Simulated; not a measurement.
The elements of this relaxed trial crystal are hidden behind letters.

```
lattice vectors (Å)
   4.1595    0.0000    0.0000
  -2.0798    3.6023    0.0000
   0.0000    0.0000   10.3000
fractional positions
X 0.0000 0.0000 0.1459
X 0.0000 0.0000 0.8541
X 0.6667 0.3333 0.5000
Z 0.3333 0.6667 0.2853
Z 0.3333 0.6667 0.7147
```

Theory: DFT PBE, scalar-relativistic, plane waves, PAW. Cutoff 420 eV, Γ-centred 12×12×4 mesh (5-atom cell), Gaussian smearing of 0.10 eV, no spin polarisation.

- Space group: P-6m2 (No. 187)
- Conventional cell: a = 4.160 Å, c = 10.300 Å
- Volume per atom: 30.87 Å³
- Density: 5.41 g/cm³
- Formation energy: −0.30 eV/atom
- Gap on the 12×12×4 mesh of the 5-atom cell: 0 eV (a metal)

Energies are uncorrected and count from the elements' standard states at the same level.

Task: X is a p-block element of period 5 and Z is a p-block element of period 4. Which elements are they?

Result: X = In, Z = Se, so the formula is In3Se2. Density times volume gives a mean mass of 5.41 × 30.87/1.6605 = 100.6 u per atom, and this set has 100.5 u. Among the elements that the hints allow, noble gases aside, only these give it. In on a site of symmetry 3m is surrounded by 3 Se at 2.80 Å and 1 In at 3.01 Å; In on a site of symmetry -6m2 is surrounded by 6 Se at 3.26 Å; Se has 3 In at 2.80 Å and 3 In at 3.26 Å.

An odd number of electrons in the primitive cell allows no gap without spin; a larger cell or a magnetic state could open one. A structure relaxed within its symmetry needn't be a true minimum. Another cell of the same search, in R-3m, lies 86 meV/atom lower, so this cell isn't the stable form at this level.

Run times: 3 of the runs behind this (PBE cell relaxation; inputs of 5 atoms) took 34 s to 9.4 min of wall time each, on one thread of Arm Neoverse V1. Launch command: `dft run input.yaml --threads 1 --pin off --max-ram 2560MiB --backend cpu --events-out ev --progress --plain --runs-dir out`. The hosts were shared, and the program was a development build.
